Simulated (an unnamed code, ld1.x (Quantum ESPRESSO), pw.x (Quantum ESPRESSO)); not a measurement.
## Equation-of-state test of one ultrasoft potential (arsenic)

```
Element                 : As (Z = 33)
Generator               : ld1.x (Quantum ESPRESSO) 7.5
Type                    : ultrasoft
Functional              : LDA (PW92)
Relativity              : scalar-relativistic
Frozen core             : [Ar] 3d10
Valence charge          : 5
Reference configuration : 4s2 4p2.75 (charge +0.25)
Partial waves           : 4s (bound): rcut 1.30, rcutus 1.50 bohr; 4s channel at 3.5 Ry: rcut 1.30, rcutus 1.50 bohr; 4p (bound): rcut 1.45, rcutus 1.90 bohr; 4p channel at 0.05 Ry: rcut 1.45, rcutus 1.90 bohr; 4d channel at -0.1 Ry: rcut 1.25, rcutus 1.70 bohr
Local potential         : all-electron potential smoothed inside 1.35 bohr (lloc = -1)
Core correction         : a·sin(br)/r model core, default radius (core density twice the valence density)
Augmentation charge     : PSQ, inside the norm-conserving radii
```

Atomic tests: cutoffs needed: 18 Ry and 30 Ry (the cutoffs (Ry, on a coarse ladder) from which the occupation-weighted sum of valence levels, in a spherical-Bessel basis at the reference potential, stays within 10 and 1 mRy of its value at 400 Ry); ghost test: no extra level below or beside the all-electron valence levels (s, p, d, f tested) (spherical-Bessel basis up to 400 Ry, 20 bohr box); largest excitation error: -444 meV (all-electron minus pseudo) for 4s1 4p0, out of 7 test configurations.

Crystal test: bcc As in pw.x 7.5, no spin, 14³ k-points, Fermi–Dirac smearing 0.01 Ry, cutoffs 40/400 Ry. The lattice is a test structure that the element need not adopt, and mesh and smearing are coarse.

pw.x input:

```
&control
  calculation='scf', prefix='x', pseudo_dir='./', outdir='./tmp', tstress=.true., disk_io='low'
/
&system
  ibrav=0, nat=1, ntyp=1, ecutwfc=40, ecutrho=400, nbnd=9,
  occupations='smearing', smearing='fd', degauss=0.01
/
&electrons
  conv_thr=1e-09, mixing_beta=0.4, electron_maxstep=70
/
ATOMIC_SPECIES
As 1.0 As.UPF
CELL_PARAMETERS angstrom
  -1.64648778 1.64648778 1.64648778
  1.64648778 -1.64648778 1.64648778
  1.64648778 1.64648778 -1.64648778
ATOMIC_POSITIONS crystal
As 0.0000 0.0000 0.0000
K_POINTS automatic
14 14 14 0 0 0
```

```bash
pw.x < As.scf.in > As.scf.out
```

**Question.** How does the run end?

**Answer.** It converges; the pressure is -0.40 GPa against 0.14 GPa from all-electron LAPW.  The log shows:

```
Message from routine setup:
     using ibrav=0 with symmetry is DISCOURAGED, use correct ibrav instead
     lattice parameter (alat)  =       5.3891  a.u.
     unit-cell volume          =     120.4848 (a.u.)^3
     number of electrons       =         5.00
     number of Kohn-Sham states=            9
     kinetic-energy cutoff     =      40.0000  Ry
     charge density cutoff     =     400.0000  Ry
     scf convergence threshold =      1.0E-09
     Exchange-correlation= PW
     number of k points=   104  Fermi-Dirac smearing, width (Ry)=  0.0100
     iteration #  1     ecut=    40.00 Ry     beta= 0.40
     total energy              =     -17.93547034 Ry
     estimated scf accuracy    <       0.00624141 Ry
     iteration #  2     ecut=    40.00 Ry     beta= 0.40
     total energy              =     -17.93481762 Ry
     estimated scf accuracy    <       0.00154637 Ry
     iteration #  3     ecut=    40.00 Ry     beta= 0.40
     total energy              =     -17.93498607 Ry
     estimated scf accuracy    <       0.00000890 Ry
     iteration #  4     ecut=    40.00 Ry     beta= 0.40
     total energy              =     -17.93498802 Ry
     estimated scf accuracy    <       0.00000013 Ry
     iteration #  5     ecut=    40.00 Ry     beta= 0.40
     total energy              =     -17.93498806 Ry
     estimated scf accuracy    <          6.5E-09 Ry
     iteration #  6     ecut=    40.00 Ry     beta= 0.40
     the Fermi energy is     9.4416 ev
!    total energy              =     -17.93498806 Ry
     estimated scf accuracy    <          7.2E-11 Ry
     smearing contrib. (-TS)   =      -0.00210046 Ry
     The total energy is F=E-TS. E is the sum of the following terms:
     one-electron contribution =       5.37602012 Ry
     hartree contribution      =       0.24733969 Ry
     xc contribution           =      -8.93573648 Ry
     ewald contribution        =     -14.62051093 Ry
     convergence has been achieved in   6 iterations
          total   stress  (Ry/bohr**3)                   (kbar)     P=       -3.98
```

Timing: one of the runs behind this needed 2.2 s of wall time on one thread of Intel Xeon 6975P-C. The machine was shared with other jobs.
